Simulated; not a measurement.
input.yaml

```yaml
crystal:
  lattice:
    - [-3.1059692784, 2.6771654635, 1.3831414853]
    - [2.6771654635, -3.1059692784, 1.3831414853]
    - [2.3565626877, 2.3565626877, -2.1684964577]
  atoms:
    - { symbol: Os, position: [0.9796339843, 0.0203660157, 1.0] }
    - { symbol: Os, position: [0.7703660157, 0.2296339843, 0.5] }
hamiltonian:
  xc: revpbe
  pseudopotentials:
    kind: paw
    paw:
      Os: "pseudopotentials/Os.paw"
basis:
  ecutwfc: 420
  fft_grid_basis: typed
kpoints:
  mp_grid: { grid: [18, 18, 13], shift: [0, 0, 0] }
magnetization:
  spin_polarized: false
scf:
  occupations: { method: fermi_dirac, width: 0.1 }
  lower_state_search: "off"
output:
  stress: true
  write_density: true
  write_potential: true
  elf: true
  volumetric_format: npy
```

Terminal output

```
Warning: 4 symmetry operations that the atoms keep within the bar at which the run's group was sought (crystal.symmetry.tolerance 1.0e-5, or twice it) were not taken beside the 4 unitary ones that the detection took (of a slab, those that keep its plane). If the more symmetric cell is meant, write the vectors of crystal.lattice to more decimals, or, with the positions in fractional coordinates, give it by lengths and angles (which lays the cell in the standard orientation, to which the deck's other Cartesian keys then refer), with the lengths that are meant to be equal typed equal, the angles likewise, and each angle that the symmetry fixes typed at its exact value (of a frozen-density pass: in the run whose state it reads). The detection then takes those 4 too, where the atoms keep them as a group. The lattice (crystal.lattice as typed, or as saved on a frozen-density pass laid at its state's geometry) misses each of them by more than the tolerance, the farthest off changing a squared length by the fraction 9.8e-5. The run does not impose them: its cell is that one, or, where this deck is also told that its lattice was moved onto its group, that cell laid onto the operations that were taken. If the cell is strained on purpose, what lies past the tolerance is rightly left out.
Engine: dft, aarch64-unknown-linux-gnu
Pseudopotentials: kind: paw
Pseudopotential: Os, paw, valence charge 16, recommended cutoff 420 eV (normal) 
Functional definition: revPBE
  parameter kappa = 1.245
  parameter beta = 0.06672455060314922
  exchange = pbe_x(kappa = kappa, mu = beta*pi^2/3)
  correlation = pbe_c(beta = beta)
Crystal: 2 atoms, lattice volume = 32.322 Å³
Basis set: ecut = 420 eV, 653 PW (Γ)
Bands: 20, of which v1, the nominal top of the filled ones, is band 16 counted from 1 (15 counted from 0)
Symmetry: 4 space group operations
Space group: C2/c (ITA 15), of the structure as read, at distance tolerance 3.2e-5 Å
k-points: 1117 of 4212
Non-local potential: Os, projectors of the file, l = 0: 3, l = 1: 2, l = 2: 2, l = 3: 1
PAW form: soft (Blöchl's): semilocal exchange-correlation on the pseudo side does not see the compensation charge
PAW frozen core: Os, regenerated for the run's functional, and the local potential with it (the file was generated under x = pbe(κ = 0.804, μ = 0.2195149727645171), c = pbe(β = 0.06672455060314922))
PAW one-centre angular grid: Os, 590 points (default); XC on 64 Gauss nodes
Initial density: superposition of atomic densities (neutral atoms: chi_scale 0, normalization atom), corrected by the library's trained network
Initial wavefunctions: pseudopotential atomic-orbital guess
Functional: x = revpbe(κ = 1.245, μ = 0.2195149727645171), c = pbe(β = 0.06672455060314922)
SCF iter   1: F=—  HF=-22787.082406 eV  |F-HF|=—  |Δ(HF+E_count)|=         —  Δρ=1.01e-2  dr2=1.15e-2  ethr=1.77e-3  ⟨swp⟩=4.3  Hψ=86714  notcnv=0
SCF iter   2: F=—  HF=-22787.085199 eV  |F-HF|=—  |Δ(HF+E_count)|=   2.79e-3  Δρ=5.84e-3  dr2=3.92e-3  ethr=3.59e-5  ⟨swp⟩=2.1  Hψ=37301  notcnv=0
SCF iter   3: F=—  HF=-22787.086698 eV  |F-HF|=—  |Δ(HF+E_count)|=   1.50e-3  Δρ=5.17e-4  dr2=1.96e-4  ethr=1.23e-5  ⟨swp⟩=2.1  Hψ=31396  notcnv=0
SCF iter   4: F=—  HF=-22787.086662 eV  |F-HF|=—  |Δ(HF+E_count)|=   3.53e-5  Δρ=2.63e-4  dr2=4.41e-5  ethr=6.11e-7  ⟨swp⟩=2.0  Hψ=31826  notcnv=0
SCF iter   5: F=—  HF=-22787.086649 eV  |F-HF|=—  |Δ(HF+E_count)|=   1.29e-5  Δρ=7.65e-5  dr2=1.70e-6  ethr=1.38e-7  ⟨swp⟩=2.0  Hψ=31133  notcnv=0
SCF iter   6: F=—  HF=-22787.086650 eV  |F-HF|=—  |Δ(HF+E_count)|=   1.47e-7  Δρ=1.77e-5  dr2=1.21e-7  ethr=5.31e-9  ⟨swp⟩=2.0  Hψ=30564  notcnv=0
SCF iter   7: F=-22787.086650 eV  HF=-22787.086650 eV  |F-HF|=1.31e-10  |Δ(HF+E_count)|=  7.64e-10  Δρ=1.98e-6  dr2=8.10e-10  ethr=3.13e-10  ⟨swp⟩=7.9  Hψ=130996  notcnv=0
the search or the solves at the SCF's close seem to have found levels that the self-consistency loop had missed (the run counts 1). By its estimate they hold under 1e-12 electrons; where the run keeps them, the occupations were computed again with them
SCF 1 converged in 7 iterations: F = -22787.086650 eV  dr2 = 8.10e-10
SCF converged after 7 iterations
Free energy (F): -22787.086650 eV
Harris-Foulkes:  -22787.086650 eV  (|F-HF|=1.31e-10)
Internal energy: -22787.043368 eV  (E = F + TS)
E sigma→0 (E₀):  -22787.065009 eV
Entropy (-TS):   -0.043281 eV (-21.641 meV/atom)
Fermi energy:    21.841005 eV
--- Per-component energies (eV) ---
  E_band       = -251.934891
  E_kinetic    = 1118.761484
  E_local      = -2003.137692  (includes V_loc(G=0)·N_el)
  E_nonlocal   = -5.530365
  E_hartree    = 809.773316
  E_xc         = -531.379442
  E_vxc        = -564.712876  (∫ρ·V_xc dr)
  E_paw        = -18041.406934  (= ΣΔE_a)
  E_vpaw       = -416.861144  (= ΣTr[D̂ρ^β])
  E_aug_tail   = -0.000124  (compensation charges beyond the density's cutoff)
  E_ewald      = -4134.088587
  E_core_change = -0.035024  (= ΣΔE_core)
  E_smearing   = -0.043281  (= −TS)
  E_closure    = 0.000000  (closes the sum)
  Σ components = -22787.086650   (vs F -22787.086650, Δ=0.00e0)
--- Stress (GPa, compression-positive) ---
      -12.746929      -0.059696      -0.315140
       -0.059696     -12.746929      -0.315140
       -0.315140      -0.315140     -10.903406
  P = ⅓ Tr σ = -12.1324 GPa (-121.324 kbar)
--- Band table (eV; the first three rows and the last of 1117) ---
  k-point 0: bands = ["-64.5694", "-64.4443", "-24.4149", "-23.9335", "-23.8495", "-23.5579", "-23.5338", "-23.5305", "12.1447", "15.2234", "16.2380", "18.5978", "18.8676", "20.1567", "20.7249", "21.8034", "22.0494", "23.5203", "24.5817", "24.6999"]
  k-point 1: bands = ["-64.5664", "-64.4449", "-24.4025", "-23.9565", "-23.8433", "-23.5624", "-23.5600", "-23.5367", "12.3168", "15.4051", "16.2418", "18.6100", "18.8596", "20.0881", "20.7187", "21.2181", "22.5812", "23.4964", "23.5331", "25.9880"]
  k-point 2: bands = ["-64.5576", "-64.4468", "-24.3674", "-24.0179", "-23.8252", "-23.6406", "-23.5667", "-23.5574", "12.8126", "15.8845", "16.2770", "18.5598", "18.8660", "19.8889", "20.5300", "20.7382", "22.8111", "23.1208", "23.4611", "27.4620"]
  k-point 1116: bands = ["-64.4898", "-64.4808", "-24.4513", "-24.4454", "-23.6909", "-23.6461", "-23.6301", "-23.6240", "15.2183", "15.2219", "18.2641", "18.7773", "19.5501", "19.5883", "21.3368", "21.6394", "22.3967", "22.7927", "23.7934", "23.9215"]
```

The revPBE equation of state behind this (2 atoms in its input) took 21 s (wall time) on 2 threads of Arm Neoverse V2. The host was shared with other jobs. The program was a development build.
